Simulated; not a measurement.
The elements of this relaxed trial crystal are hidden behind letters.

```
lattice vectors (Å)
   3.2842   -4.5771    0.0000
   3.2842    4.5771    0.0000
   0.0000    0.0000    3.2930
fractional positions
X 0.0000 0.0000 0.0000
X 0.0000 0.5000 0.5000
X 0.5000 0.0000 0.5000
Z 0.5000 0.5000 0.0000
Q 0.2756 0.7244 0.0000
Q 0.2458 0.2458 0.5000
Q 0.7542 0.7542 0.5000
Q 0.7244 0.2756 0.0000
```

Theory: DFT PBE, scalar-relativistic, plane waves, PAW. The final run on the 8-atom cell used 420 eV, a Γ-centred 8×8×12 mesh, 0.10 eV smearing and no spin polarisation.

| Property | Result |
| --- | --- |
| Space group | Cmmm (No. 65) |
| Conventional cell | a = 6.568 Å, b = 9.154 Å, c = 3.293 Å |
| Volume per atom | 12.38 Å³ |
| Density | 7.89 g/cm³ |
| Formation energy | +0.31 eV/atom |
| Gap on the 8×8×12 mesh of the 8-atom cell | 0.03 eV by band count, less than the smearing, so the run treats it as a metal |

Energies are uncorrected and count from the elements' standard states at the same level.

Question: X is a p-block element of period 5, Z is a p-block element of period 4 and Q is a p-block element of period 2. Which elements are they?

Answer: X = In, Z = Ga, Q = N, so the formula is In3GaN4. Density times volume gives a mean mass of 7.89 × 12.38/1.6605 = 58.8 u per atom, and this set has 58.8 u. In on a site of symmetry mmm is surrounded by 4 N at 2.31 Å and 2 N at 2.52 Å; Ga has 2 N at 2.05 Å and 4 N at 2.35 Å; around N on a site of symmetry m2m lie 1 Ga at 2.05 Å, 4 In at 2.34 Å and 1 In at 2.52 Å; 2 more sites not described. Other sets within the hints have nearly the same mass, so mass alone doesn't settle it; this one was computed.

A later test with randomly moved atoms led to a structure 20 meV/atom lower, so this end is a saddle point or a shallow minimum.

Wall time of the runs with 8 atoms in the input, where recorded: PBE single point (2 runs), 6.3 to 27 s each; PBE cell relaxation (3 runs), 43 s to 4.8 min each. They ran on one thread of Intel Xeon 6975P-C (Granite Rapids). Launch command: `dft run input.yaml --threads 1 --pin off --max-ram 2560MiB --backend cpu --events-out ev --progress --plain --runs-dir out`. The times give a sense of scale, and aren't a controlled comparison. The hosts were shared, and the program was a development build.
